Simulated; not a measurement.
**zincblende-structured CuAs**

Method: r²SCAN, scalar-relativistic; no spin polarisation; PAW, 500 eV, 10×10×10 k-mesh, Gaussian smearing of 0.05 eV. The datasets are the program's generated set soft_2.

```
Cu As
1.0
     0.00000    2.69225    2.69225
     2.69225    0.00000    2.69225
     2.69225    2.69225    0.00000
Cu As
1 1
Direct
  0.00000 0.00000 0.00000
  0.25000 0.25000 0.25000
```

The cell came from substitution into a structure type; no database entry of this phase was matched, which doesn't show that none exists.

The cell has space group F-43m (read at 0.01 Å). In it the stress is 0.01, 0.01, 0.01, 0.00, 0.00, 0.00 GPa and the largest force component 0.000 eV/Å. Each change below starts from this cell, without further relaxation. Stress is in GPa, positive in compression, in the order xx, yy, zz, yz, xz, xy; energies are counted from the cell above and are free energies with the smearing's entropy, which match forces and stress in a metal.

Q: One atom was moved along a Cartesian axis, and these forces appeared. Which atom, and about how far?
| atom | Fx (eV/Å) | Fy | Fz |
| --- | --- | --- | --- |
| Cu1 | -0.350 | 0.000 | 0.000 |
| As2 | 0.350 | 0.000 | 0.000 |

A: Atom 1 (Cu) is moved by 0.05 Å along x; the energy changes by 8.8 meV per cell. Moving the other atom the opposite way is the same thing.

Q: What stress follows from an engineering strain of -1 % in xy, atoms carried along?

A: 0.01, 0.01, 0.03, 0.00, 0.00, 0.50 GPa; the energy changes by 0.6 meV per cell.
```tsv
atom	Fx (eV/Å)	Fy	Fz
Cu1	0.000	0.000	-0.095
As2	0.000	0.000	0.095
```
The change of the stress over the strain gives a clamped-atom stiffness of about 50 GPa for this component.

Q: All atoms and the cell are disturbed at random:
```xyz
2
Lattice="0.0249 2.6857 2.6914 2.6701 0.0073 2.7090 2.6989 2.7321 -0.0215" Properties=species:S:1:pos:R:3 pbc="T T T"
Cu   -0.0155   -0.0080    0.0037
As    1.3640    1.3643    1.3411
```
Give the energy change, the stress and the forces.

A: 2.5 meV per cell; stress -0.35, -0.31, -0.33, -0.36, -0.49, -0.74 GPa.
| atom | Fx (eV/Å) | Fy | Fz |
| --- | --- | --- | --- |
| Cu1 | 0.068 | 0.102 | 0.127 |
| As2 | -0.068 | -0.102 | -0.127 |

Timing: 4 timed runs behind this (r2SCAN single point; inputs of 2 atoms) took 9.3 to 28 s of wall time each, on 2 threads of Intel Xeon Platinum 8488C (Sapphire Rapids). Launch command: `dft run input.yaml --threads 2 --pin off --max-ram 2662MiB --backend cpu --events-out ev --progress --plain --runs-dir out`. The hosts were shared, and the program was a development build.
